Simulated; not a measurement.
**InCl (P6_3/mmc) at 2 levels of theory**

One geometry, relaxed with PBE; plane waves with PAW potentials, scalar-relativistic. No spin polarisation. Gaps are the least over mesh and band path; pressure is positive in compression.

```
In Cl
1.0
     4.46825    0.00000    0.00000
    -2.23413    3.86962    0.00000
     0.00000    0.00000    7.79229
In Cl
2 2
Direct
  0.00000 0.00000 0.00000
  0.00000 0.00000 0.50000
  0.33333 0.66667 0.75000
  0.66667 0.33333 0.25000
```

```tsv
level	cutoff (eV)	k mesh	gap (eV)	pressure (GPa)
PBE	420	6×6×4	1.20	0.0
```

Problem. What comes out on the same cell with LDA?

Solution.
| level | cutoff (eV) | k mesh | gap (eV) | pressure (GPa) |
| --- | --- | --- | --- | --- |
| LDA | 420 | 6×6×4 | 1.06 | -3.0 |

The cell was found from a structure generator's guess, not taken from experiment.

Cost: 3 of the runs behind this (inputs of 4 atoms) took 19 to 31 s of wall time each, on one thread of Arm Neoverse V2. The hosts were shared with other jobs. The program was a development build.
